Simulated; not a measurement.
# YbN (rocksalt): one cell under locks on the spin

Task: run YbN (rocksalt) at one cell with the spin set up in several ways. Cell and atoms stay fixed. The start comes from a prototype table, not from a measured structure.

Computed with an electronic-structure code (DFT PBE+U (U_eff = 8 eV on Yb f), plane waves, PAW, no spin–orbit coupling unless a run says so, unless a step's input says otherwise).

2 further runs of the same task are left out: 2 that didn't finish.

## (1) Starting point

It takes space group Fm-3m (No. 225, cubic). The conventional cell has a = 4.785 Å, b = 4.785 Å, c = 4.785 Å, α = 90.00°, β = 90.00°, γ = 90.00°. Yb (site symmetry m-3m) has 6 N at 2.39 Å as nearest neighbours. N (site symmetry m-3m) is surrounded by 6 Yb at 2.39 Å.

As a file:

```xyz
4
Lattice="0.0000 2.3926 2.3926 2.3926 0.0000 2.3926 4.7852 4.7852 0.0000" Properties=species:S:1:pos:R:3 pbc="T T T"
Yb    2.3926    2.3926    2.3926
N     0.0000    0.0000    0.0000
Yb    4.7852    4.7852    2.3926
N     2.3926    2.3926    0.0000
```

The runs: ferromagnetic start, free, symmetry kept, no search; ferromagnetic start, free, natural orbitals of the symmetric run filled by rank; total moment locked at zero, no site moments, 0.00 μB per cell; no spin polarisation; antiferromagnetic start, free; ferrimagnetic site moments held.

## (2) Ferromagnetic start, free, symmetry kept, no search

input.yaml reads:

```yaml
crystal:
  lattice:
    - [0.0, 2.39259873, 2.39259873]
    - [2.39259873, 0.0, 2.39259873]
    - [4.78519746, 4.78519746, 0.0]
  atoms:
    - { symbol: Yb, position: [0.5, 0.5, 0.25], spin: 1.0 }
    - { symbol: "N", position: [0.0, 0.0, 0.0] }
    - { symbol: Yb, position: [0.5, 0.5, 0.75], spin: 1.0 }
    - { symbol: "N", position: [0.0, 0.0, 0.5] }
basis:
  ecutwfc: 420
  ecutrho_ratio: 4
kpoints:
  mp_grid: { grid: [7, 7, 7] }
hamiltonian:
  xc: pbe
  hubbard:
    sites: [{ site: 0, l: f, u_eff: 8.0 }, { site: 2, l: f, u_eff: 8.0 }]
scf:
  occupations: { method: gaussian, width: 0.05 }
  lower_state_search: "off"
  max_iter: 150
output:
  forces: true
  stress: true
  eigenvalues: true
  populations: true
  hubbard: { sites: [{ site: 0, l: f }, { site: 2, l: f }] }
magnetization:
  spin_polarized: true
```

Launch:

```
$ dft run input.yaml --threads 4 --pin off --max-ram 6144MiB --backend cpu --events-out ev --progress --plain --runs-dir out
```

Log, shortened:

```text
Warning: RAYON_NUM_THREADS=4 ignored (pool sized by the plan → 4); use --threads N
Yb: projections on atomic orbitals take those of the free atom [Kr 4d10] 4f14 5s2 5p6 5d0 6s2, of charge +0.00 (hamiltonian.pseudopotentials.projection_atoms); the dataset's partial waves leave at most 1.5e-4 of an orbital's norm unspanned inside its sphere
N: projections on atomic orbitals take those of the free atom [He] 2s2 2p3, of charge +0.00 (hamiltonian.pseudopotentials.projection_atoms); the dataset's partial waves leave at most 9.3e-9 of an orbital's norm unspanned inside its sphere
[...]
Pseudopotentials: kind: paw
Pseudopotential: Yb, paw, valence charge 24, recommended cutoff 420 eV (normal), Yb.paw
Pseudopotential: N, paw, valence charge 5, recommended cutoff 420 eV (normal), N.paw
Functional definition: PBE
[...]
Crystal: 4 atoms, lattice volume = 54.786 Å³
Basis set: ecut = 420 eV, 1075 PW (Γ), exchange–correlation on 48×48×96 points (8 copies of the dense FFT grid, shifted against one another)
Bands: 36, of which v1, the nominal top of the filled ones, is band 29 counted from 1 (28 counted from 0)
Symmetry: 24 space group operations
Space group: Fm-3m (ITA 225), of the structure as read, at distance tolerance 3.8e-5 Å
Magnetic group: BNS 225.116 (UNI 1618), of the structure as read, at distance tolerance 3.8e-5 Å
k-points: 44 of 343
[...]
Starting moments: Σ|m| = 2 μB on 2 of 4 sites
[...]
WARN: the starting moments were not kept: the SCF closed with an absolute magnetisation of 6.6e-6 μB, where they sum to 2 μB in size (2 sites). That is at most 0.1 of that sum. Measured as dr2_m measures the in/out step, that magnetisation stands 9.6e-12 eV from none, at or under the [...]
  P = ⅓ Tr σ = 9.6281 GPa (96.281 kbar)
--- Band table (eV; the first three rows and the last of 88) ---
[...]
Occupation matrices written to <dir>
--- Löwdin populations: 4 sites ---
  site symbol       q [e]    m [muB]
     0     Yb     23.6605     0.0000
     1      N      5.3192    -0.0000
     2     Yb     23.6605     0.0000
     3      N      5.3192    -0.0000
  spilling = 0.000697 (of n_electrons = 58.000000)
--- Occupation matrices: 2 shells (run DFT+U table (all-electron-ortho-atomic); ε = 5.21e-4) ---
  Yb0 f_4F: site group Oh (m-3m); on the run's cell D3d (-3m)
  Yb0 f_4F up     Tr n = 6.8397  λ = 0.953 0.958 0.958 0.990 0.990 0.993 0.996  [z3 0.33 (T1u 1.00) T1u(1.00)/A2u(1.00) | 2× z3 0.33 (T1u 0.99) T1u(0.99)/Eu(1.00) | 2× z(x2-y2) 0.33 (T2u 0.99) T2u(0.99)/Eu(1.00) | z(x2-y2) 0.33 (T2u 1.00) T2u(1.00)/A1u(1.00) | xyz 1.00 (A2u 1.00) [...]
  Yb0 f_4F dn     Tr n = 6.8397  λ = 0.953 0.958 0.958 0.990 0.990 0.993 0.996  [z3 0.33 (T1u 1.00) T1u(1.00)/A2u(1.00) | 2× z3 0.33 (T1u 0.99) T1u(0.99)/Eu(1.00) | 2× z(x2-y2) 0.33 (T2u 0.99) T2u(0.99)/Eu(1.00) | z(x2-y2) 0.33 (T2u 1.00) T2u(1.00)/A1u(1.00) | xyz 1.00 (A2u 1.00) [...]
  Yb2 f_4F: site group Oh (m-3m); on the run's cell D3d (-3m)
  Yb2 f_4F up     Tr n = 6.8397  λ = 0.953 0.958 0.958 0.990 0.990 0.993 0.996  [z3 0.33 (T1u 1.00) T1u(1.00)/A2u(1.00) | 2× z3 0.33 (T1u 0.99) T1u(0.99)/Eu(1.00) | 2× z(x2-y2) 0.33 (T2u 0.99) T2u(0.99)/Eu(1.00) | z(x2-y2) 0.33 (T2u 1.00) T2u(1.00)/A1u(1.00) | xyz 1.00 (A2u 1.00) [...]
  Yb2 f_4F dn     Tr n = 6.8397  λ = 0.953 0.958 0.958 0.990 0.990 0.993 0.996  [z3 0.33 (T1u 1.00) T1u(1.00)/A2u(1.00) | 2× z3 0.33 (T1u 0.99) T1u(0.99)/Eu(1.00) | 2× z(x2-y2) 0.33 (T2u 0.99) T2u(0.99)/Eu(1.00) | z(x2-y2) 0.33 (T2u 1.00) T2u(1.00)/A1u(1.00) | xyz 1.00 (A2u 1.00) [...]
  Tr n, λ and their labels are of the run-group-symmetrised matrices; stabiliser: 48 of 48 elements of G0×{1,Θ} (closed), max defect 5.7e-6 at τ = 1.1e-4
```

It took 7.9 s on 4 threads of Arm Neoverse V1, shared host; peak memory 0.53 GiB.

End state: no gap, pressure 9.6 GPa, no moment over 0.05 μB in any sphere, largest force component 0.00 eV/Å, 24 symmetry operations imposed.

How the shells are filled (orbitals counted by the eigenvalues of the occupation matrices):

| shell | channel | electrons | over 0.8 | 0.2 to 0.8 | under 0.2 |
| --- | --- | --- | --- | --- | --- |
| Yb 4f (atom 1) | up | 6.84 | 7 | 0 | 0 |
| Yb 4f (atom 1) | down | 6.84 | 7 | 0 | 0 |

## (3) Ferromagnetic start, free, natural orbitals of the symmetric run filled by rank

input.yaml reads:

```yaml
crystal:
  lattice:
    - [0.0, 2.39259873, 2.39259873]
    - [2.39259873, 0.0, 2.39259873]
    - [4.78519746, 4.78519746, 0.0]
  atoms:
    - { symbol: Yb, position: [0.5, 0.5, 0.25], spin: 1.0 }
    - { symbol: "N", position: [0.0, 0.0, 0.0] }
    - { symbol: Yb, position: [0.5, 0.5, 0.75], spin: 1.0 }
    - { symbol: "N", position: [0.0, 0.0, 0.5] }
basis:
  ecutwfc: 420
  ecutrho_ratio: 4
kpoints:
  mp_grid: { grid: [7, 7, 7] }
hamiltonian:
  xc: pbe
  hubbard:
    sites:
      - { site: 0, l: f, u_eff: 8.0, starting_ns: [{ spin: up, occupation_matrix: s0up }, { spin: down, occupation_matrix: s0down }] }
      - { site: 2, l: f, u_eff: 8.0, starting_ns: [{ spin: up, occupation_matrix: s2up }, { spin: down, occupation_matrix: s2down }] }
    occupation_matrices:
      s0up:
        matrix:
          - [0.97, 0.0, 0.0, 0.0, 0.0, 0.0, 0.0]
          - [0.0, 0.97, 0.0, 0.0, 0.0, 0.0, 0.0]
          - [0.0, 0.0, 0.97, 0.0, 0.0, 0.0, 0.0]
          - [0.0, 0.0, 0.0, 0.97, 0.0, 0.0, 0.0]
          - [0.0, 0.0, 0.0, 0.0, 0.97, 0.0, 0.0]
          - [0.0, 0.0, 0.0, 0.0, 0.0, 0.97, 0.0]
          - [0.0, 0.0, 0.0, 0.0, 0.0, 0.0, 0.97]
      s0down:
        matrix:
          - [0.61894, 0.20267, 0.19863, 0.0, 0.00693, -0.25694, 0.25233]
          - [0.20267, 0.853, -0.11467, 0.0, -0.004, 0.14833, -0.14567]
          - [0.19863, -0.11467, 0.85762, 0.0, -0.00392, 0.14538, -0.14276]
          - [0.0, 0.0, 0.0, 0.97, 0.0, 0.0, 0.0]
          - [0.00693, -0.004, -0.00392, 0.0, 0.96986, 0.00507, -0.00498]
          - [-0.25694, 0.14833, 0.14538, 0.0, 0.00507, 0.78194, 0.18468]
          - [0.25233, -0.14567, -0.14276, 0.0, -0.00498, 0.18468, 0.78864]
      s2up:
        matrix:
          - [0.97, 0.0, 0.0, 0.0, 0.0, 0.0, 0.0]
          - [0.0, 0.97, 0.0, 0.0, 0.0, 0.0, 0.0]
          - [0.0, 0.0, 0.97, 0.0, 0.0, 0.0, 0.0]
          - [0.0, 0.0, 0.0, 0.97, 0.0, 0.0, 0.0]
          - [0.0, 0.0, 0.0, 0.0, 0.97, 0.0, 0.0]
          - [0.0, 0.0, 0.0, 0.0, 0.0, 0.97, 0.0]
          - [0.0, 0.0, 0.0, 0.0, 0.0, 0.0, 0.97]
      s2down:
        matrix:
          - [0.61894, 0.20267, 0.19863, 0.0, 0.00693, -0.25694, 0.25233]
          - [0.20267, 0.853, -0.11467, 0.0, -0.004, 0.14833, -0.14567]
          - [0.19863, -0.11467, 0.85762, 0.0, -0.00392, 0.14538, -0.14276]
          - [0.0, 0.0, 0.0, 0.97, 0.0, 0.0, 0.0]
          - [0.00693, -0.004, -0.00392, 0.0, 0.96986, 0.00507, -0.00498]
          - [-0.25694, 0.14833, 0.14538, 0.0, 0.00507, 0.78194, 0.18468]
          - [0.25233, -0.14567, -0.14276, 0.0, -0.00498, 0.18468, 0.78864]
    ns_hold: { iters: 10 }
scf:
  occupations: { method: gaussian, width: 0.05 }
  lower_state_search: "off"
  max_iter: 150
output:
  forces: true
  stress: true
  eigenvalues: true
  populations: true
  hubbard: { sites: [{ site: 0, l: f }, { site: 2, l: f }] }
  write_density: true
  write_potential: true
  elf: true
  volumetric_format: npy
magnetization:
  spin_polarized: true
```

The typed matrices put 0.97 on the chosen orbitals and 0.02 on the others, and are held for 10 cycles.

Launch:

```
$ dft run input.yaml --threads 4 --pin off --max-ram 6144MiB --backend cpu --events-out ev --progress --plain --runs-dir out
```

Log, shortened:

```text
Warning: crystal.symmetry: narrowed to the stabiliser of the occupation matrices — unitary ops 24 → 4; lowered by the specified shells (site 0, l: f), (site 2, l: f); largest admitted image defect 4.4e-16, smallest excluded 6.7e-3 — at a rounding scale rather than a splitting's, so [...]
Warning: RAYON_NUM_THREADS=4 ignored (pool sized by the plan → 4); use --threads N
Yb: projections on atomic orbitals take those of the free atom [Kr 4d10] 4f14 5s2 5p6 5d0 6s2, of charge +0.00 (hamiltonian.pseudopotentials.projection_atoms); the dataset's partial waves leave at most 1.5e-4 of an orbital's norm unspanned inside its sphere
N: projections on atomic orbitals take those of the free atom [He] 2s2 2p3, of charge +0.00 (hamiltonian.pseudopotentials.projection_atoms); the dataset's partial waves leave at most 9.3e-9 of an orbital's norm unspanned inside its sphere
[...]
[... 2 set-up lines as earlier in the session ...]
[...]
  Yb0 f_4F dn     Tr n = 6.0070  λ = 0.019 0.998 0.998 0.998 0.998 0.998 0.998  [z3 0.35 (T1u 0.99) T1u(0.99)/A2u(1.00) | 6× z(x2-y2) 0.17 (T2u 0.50) T2u(0.50)/Eu(0.67)]
  specified occupation → Yb0 f_4F up: matrix, ‖Δ‖_F = 0.0731, Tr Δ = -0.1933, displaced = 0.0967, d_λ = 0.0731; orbital distance = 0.0000
  specified occupation → Yb0 f_4F dn: matrix, ‖Δ‖_F = 0.1512, Tr Δ = -0.1670, displaced = 0.1663, d_λ = 0.0686; orbital distance = 0.1397
  Yb2 f_4F: site group Oh (m-3m); on the run's cell D3d (-3m)
  Yb2 f_4F up     Tr n = 6.9833  λ = 0.997 0.997 0.997 0.998 0.998 0.998 0.998  [7× z3 0.14 (T1u 0.43) T1u(0.43)/Eu(0.57)]
  Yb2 f_4F dn     Tr n = 6.0070  λ = 0.019 0.998 0.998 0.998 0.998 0.998 0.998  [z3 0.35 (T1u 0.99) T1u(0.99)/A2u(1.00) | 6× z(x2-y2) 0.17 (T2u 0.50) T2u(0.50)/Eu(0.67)]
  specified occupation → Yb2 f_4F up: matrix, ‖Δ‖_F = 0.0731, Tr Δ = -0.1933, displaced = 0.0967, d_λ = 0.0731; orbital distance = 0.0000
  specified occupation → Yb2 f_4F dn: matrix, ‖Δ‖_F = 0.1512, Tr Δ = -0.1670, displaced = 0.1663, d_λ = 0.0686; orbital distance = 0.1397
  Tr n, λ and their labels are of the run-group-symmetrised matrices; stabiliser: 4 of 48 elements of G0×{1,Θ} (closed), max defect 1.2e-15 at τ = 3.0e-3
```

It took 31 s on 4 threads of Arm Neoverse V1, shared host; peak memory 0.96 GiB.

It ends with a gap on the mesh of 0.06 eV, pressure 0.9 GPa, moments in spheres Yb 0.99 μB, largest force component 0.00 eV/Å, 4 symmetry operations imposed.

How the shells are filled (orbitals counted by the eigenvalues of the occupation matrices):

| shell | channel | electrons | over 0.8 | 0.2 to 0.8 | under 0.2 |
| --- | --- | --- | --- | --- | --- |
| Yb 4f (atom 1) | up | 6.98 | 7 | 0 | 0 |
| Yb 4f (atom 1) | down | 6.01 | 6 | 0 | 1 |

Density in a lattice plane of the grid's cell (edges 3.38 and 6.77 Å, at 0.000 of the third edge), which holds N.

Ten even steps from ' ' (0.12 e/Å³) to '@' (3.49 e/Å³):
```
%%@@**::            ::++
--==--::              ..
  ......                
                        
                        
                        
                  ......
--..              ::--==
%%++::            ::**@@
@@@@++..          ..++@@
%%@@**::            ::++
--==--::              ..
  ......                
                        
                        
                        
                  ......
--..              ::--==
%%++::            ::**@@
@@@@++..          ..++@@
```
Columns run along the first of these edges and rows up along the second, over one cell in 12 and 20 even steps from the bottom left corner. Atoms in the plane (fractional): N at (0.00, 0.00), N at (1.00, 0.50).

ELF in the same plane.

Ten even steps from ' ' (0.00) to '@' (0.81):
```
****@@@@%%--....--##@@@@
@@@@@@@@%%==..  ..--**@@
%%@@@@%%##==..      ::++
--==++++==::..        ..
........................
--..        ..::==++++==
%%++::      ..==##%%@@@@
@@@@**--..  ..==%%@@@@@@
**@@@@##--....--%%@@@@**
  ==@@@@**::..::**@@@@==
****@@@@%%--....--##@@@@
@@@@@@@@%%==..  ..--**@@
%%@@@@%%##==..      ::++
--==++++==::..        ..
........................
--..        ..::==++++==
%%++::      ..==##%%@@@@
@@@@**--..  ..==%%@@@@@@
**@@@@##--....--%%@@@@**
  ==@@@@**::..::**@@@@==
```
Columns run along the first of these edges and rows up along the second, over one cell in 12 and 20 even steps from the bottom left corner. Atoms in the plane (fractional): N at (0.00, 0.00), N at (1.00, 0.50).

Both are smooth fields of the valence electrons: close to the nuclei they are not physical.

Spin density (up less down) in a lattice plane of the grid's cell (edges 3.38 and 6.77 Å, at 0.000 of the third edge), which holds N.

Ten even steps from '0' (-0.01 e/Å³) to '9' (0.00 e/Å³):
```
675788888875
888888888888
999999888889
999999999999
999999999999
999999999999
998888899999
888888888888
657888888757
204789998740
675788888875
888888888888
999999888889
999999999999
999999999999
999999999999
998888899999
888888888888
657888888757
204789998740
```
Columns run along the first of these edges and rows up along the second, over one cell in 12 and 20 even steps from the bottom left corner. Atoms in the plane (fractional): N at (0.00, 0.00), N at (1.00, 0.50).

Maxima of ELF outside the ion cores: 0.83 in the shell around N, 0.7 Å from N.

ELF in the plane through atom 1 (Yb) and two of its nearest N neighbours, 7.2 Å on a side, that atom in the middle and its first bond to the right.

Ten even steps from '0' (0.02) to '9' (0.81):
```
0111211111112111111121111
1136763015789984113676301
1389998416997996138999831
2599799527950597259979952
1389998417997897148999831
1036764115899985113676311
1111211111112111111121111
1479998511367630158999841
1698799713899983179879961
2795049725997995279405972
1699789713899983179978961
1489998510367631158999741
1111211111112111111121111
1136763115899985114676301
1389998417987997148999831
2599799527950597259979952
1389998316997996148999831
1036763114899875103676311
1111211111112111111121110
```
Atoms in the plane (Å from the middle): Yb (2.4, -2.4), Yb (2.4, 2.4), Yb (0.0, 0.0), N (2.4, 0.0), Yb (-2.4, -2.4), N (0.0, -2.4), Yb (-2.4, 2.4), N (0.0, 2.4), N (-2.4, 0.0).

## (4) Total moment locked at zero, no site moments, 0.00 μB per cell

input.yaml reads:

```yaml
crystal:
  lattice:
    - [0.0, 2.39259873, 2.39259873]
    - [2.39259873, 0.0, 2.39259873]
    - [4.78519746, 4.78519746, 0.0]
  atoms:
    - { symbol: Yb, position: [0.5, 0.5, 0.25] }
    - { symbol: "N", position: [0.0, 0.0, 0.0] }
    - { symbol: Yb, position: [0.5, 0.5, 0.75] }
    - { symbol: "N", position: [0.0, 0.0, 0.5] }
basis:
  ecutwfc: 420
  ecutrho_ratio: 4
kpoints:
  mp_grid: { grid: [7, 7, 7] }
hamiltonian:
  xc: pbe
  hubbard:
    sites: [{ site: 0, l: f, u_eff: 8.0 }, { site: 2, l: f, u_eff: 8.0 }]
scf:
  occupations: { method: gaussian, width: 0.05 }
  lower_state_search: "off"
  max_iter: 150
output:
  forces: true
  stress: true
  eigenvalues: true
  populations: true
  hubbard: { sites: [{ site: 0, l: f }, { site: 2, l: f }] }
magnetization:
  spin_polarized: true
  initial_magnetization: 0.0
  spin_locking: { lock_magnetization: hard }
```

The lock stays on to the end, so the result is a constrained state.

Launch:

```
$ dft run input.yaml --threads 4 --pin off --max-ram 6144MiB --backend cpu --events-out ev --progress --plain --runs-dir out
```

Log, shortened:

```text
Warning: output.stress: scf.convergence.dr2_threshold = 1e-7 eV (the SCF's general default) is looser than the 4e-10 eV advised for a printed stress (1e-10 eV for each atom of the cell: 4). What an SCF threshold leaves in a stress goes as its square root, and in the free energy as the [...]
Warning: RAYON_NUM_THREADS=4 ignored (pool sized by the plan → 4); use --threads N
Yb: projections on atomic orbitals take those of the free atom [Kr 4d10] 4f14 5s2 5p6 5d0 6s2, of charge +0.00 (hamiltonian.pseudopotentials.projection_atoms); the dataset's partial waves leave at most 1.5e-4 of an orbital's norm unspanned inside its sphere
N: projections on atomic orbitals take those of the free atom [He] 2s2 2p3, of charge +0.00 (hamiltonian.pseudopotentials.projection_atoms); the dataset's partial waves leave at most 9.3e-9 of an orbital's norm unspanned inside its sphere
[...]
[... 2 set-up lines as earlier in the session ...]
[...]
  Yb0 f_4F dn     Tr n = 6.8397  λ = 0.953 0.958 0.958 0.990 0.990 0.993 0.996  [z3 0.33 (T1u 1.00) T1u(1.00)/A2u(1.00) | 2× z3 0.33 (T1u 0.99) T1u(0.99)/Eu(1.00) | 2× z(x2-y2) 0.33 (T2u 0.99) T2u(0.99)/Eu(1.00) | z(x2-y2) 0.33 (T2u 1.00) T2u(1.00)/A1u(1.00) | xyz 1.00 (A2u 1.00) [...]
  Yb2 f_4F: site group Oh (m-3m); on the run's cell D3d (-3m)
  Yb2 f_4F up     Tr n = 6.8397  λ = 0.953 0.958 0.958 0.990 0.990 0.993 0.996  [z3 0.33 (T1u 1.00) T1u(1.00)/A2u(1.00) | 2× z3 0.33 (T1u 0.99) T1u(0.99)/Eu(1.00) | 2× z(x2-y2) 0.33 (T2u 0.99) T2u(0.99)/Eu(1.00) | z(x2-y2) 0.33 (T2u 1.00) T2u(1.00)/A1u(1.00) | xyz 1.00 (A2u 1.00) [...]
  Yb2 f_4F dn     Tr n = 6.8397  λ = 0.953 0.958 0.958 0.990 0.990 0.993 0.996  [z3 0.33 (T1u 1.00) T1u(1.00)/A2u(1.00) | 2× z3 0.33 (T1u 0.99) T1u(0.99)/Eu(1.00) | 2× z(x2-y2) 0.33 (T2u 0.99) T2u(0.99)/Eu(1.00) | z(x2-y2) 0.33 (T2u 1.00) T2u(1.00)/A1u(1.00) | xyz 1.00 (A2u 1.00) [...]
  Tr n, λ and their labels are of the run-group-symmetrised matrices; stabiliser: 48 of 48 elements of G0×{1,Θ} (closed), max defect 5.5e-15 at τ = 3.8e-4
```

It took 2.7 s on 4 threads of Arm Neoverse V1, shared host; peak memory 0.52 GiB.

End state: no gap, pressure 9.6 GPa, no moment over 0.05 μB in any sphere, largest force component 0.00 eV/Å, 24 symmetry operations imposed.

The shells' filling, with natural orbitals sorted by occupation:

| shell | channel | electrons | over 0.8 | 0.2 to 0.8 | under 0.2 |
| --- | --- | --- | --- | --- | --- |
| Yb 4f (atom 1) | up | 6.84 | 7 | 0 | 0 |
| Yb 4f (atom 1) | down | 6.84 | 7 | 0 | 0 |

## (5) No spin polarisation

Changes to input.yaml since step 4:

```diff
@@ -29,5 +29 @@
   hubbard: { sites: [{ site: 0, l: f }, { site: 2, l: f }] }
-magnetization:
-  spin_polarized: true
-  initial_magnetization: 0.0
-  spin_locking: { lock_magnetization: hard }
```

Launch:

```
$ dft run input.yaml --threads 4 --pin off --max-ram 6144MiB --backend cpu --events-out ev --progress --plain --runs-dir out
```

Log, shortened:

```text
Warning: RAYON_NUM_THREADS=4 ignored (pool sized by the plan → 4); use --threads N
Yb: projections on atomic orbitals take those of the free atom [Kr 4d10] 4f14 5s2 5p6 5d0 6s2, of charge +0.00 (hamiltonian.pseudopotentials.projection_atoms); the dataset's partial waves leave at most 1.5e-4 of an orbital's norm unspanned inside its sphere
N: projections on atomic orbitals take those of the free atom [He] 2s2 2p3, of charge +0.00 (hamiltonian.pseudopotentials.projection_atoms); the dataset's partial waves leave at most 9.3e-9 of an orbital's norm unspanned inside its sphere
[...]
[... 4 set-up lines as earlier in the session ...]
[...]
Crystal: 4 atoms, lattice volume = 54.786 Å³
[...]
  site symbol       q [e]
     0     Yb     23.6606
     1      N      5.3192
     2     Yb     23.6606
     3      N      5.3192
  spilling = 0.000697 (of n_electrons = 58.000000)
--- Occupation matrices: 2 shells (run DFT+U table (all-electron-ortho-atomic); ε = 9.96e-4) ---
  Yb0 f_4F: site group Oh (m-3m); on the run's cell D3d (-3m)
  Yb0 f_4F -      Tr n = 6.8397  λ = 0.953 0.958 0.958 0.990 0.990 0.993 0.996  [z3 0.33 (T1u 1.00) T1u(1.00)/A2u(1.00) | 2× z3 0.33 (T1u 0.99) T1u(0.99)/Eu(1.00) | 2× z(x2-y2) 0.33 (T2u 0.99) T2u(0.99)/Eu(1.00) | z(x2-y2) 0.33 (T2u 1.00) T2u(1.00)/A1u(1.00) | xyz 1.00 (A2u 1.00) [...]
  Yb2 f_4F: site group Oh (m-3m); on the run's cell D3d (-3m)
  Yb2 f_4F -      Tr n = 6.8397  λ = 0.953 0.958 0.958 0.990 0.990 0.993 0.996  [z3 0.33 (T1u 1.00) T1u(1.00)/A2u(1.00) | 2× z3 0.33 (T1u 0.99) T1u(0.99)/Eu(1.00) | 2× z(x2-y2) 0.33 (T2u 0.99) T2u(0.99)/Eu(1.00) | z(x2-y2) 0.33 (T2u 1.00) T2u(1.00)/A1u(1.00) | xyz 1.00 (A2u 1.00) [...]
  Tr n, λ and their labels are of the run-group-symmetrised matrices; stabiliser: 48 of 48 elements of G0×{1,Θ} (closed), max defect 5.4e-15 at τ = 2.1e-4
```

It took 2.8 s on 4 threads of Arm Neoverse V1, shared host; peak memory 0.46 GiB.

It ends with no gap, pressure 9.6 GPa, no moment over 0.05 μB in any sphere, largest force component 0.00 eV/Å, 24 symmetry operations imposed.

How the shells are filled (orbitals counted by the eigenvalues of the occupation matrices):

| shell | channel | electrons | over 0.8 | 0.2 to 0.8 | under 0.2 |
| --- | --- | --- | --- | --- | --- |
| Yb 4f (atom 1) | each spin | 6.84 | 7 | 0 | 0 |

[end of part 1 of 2]
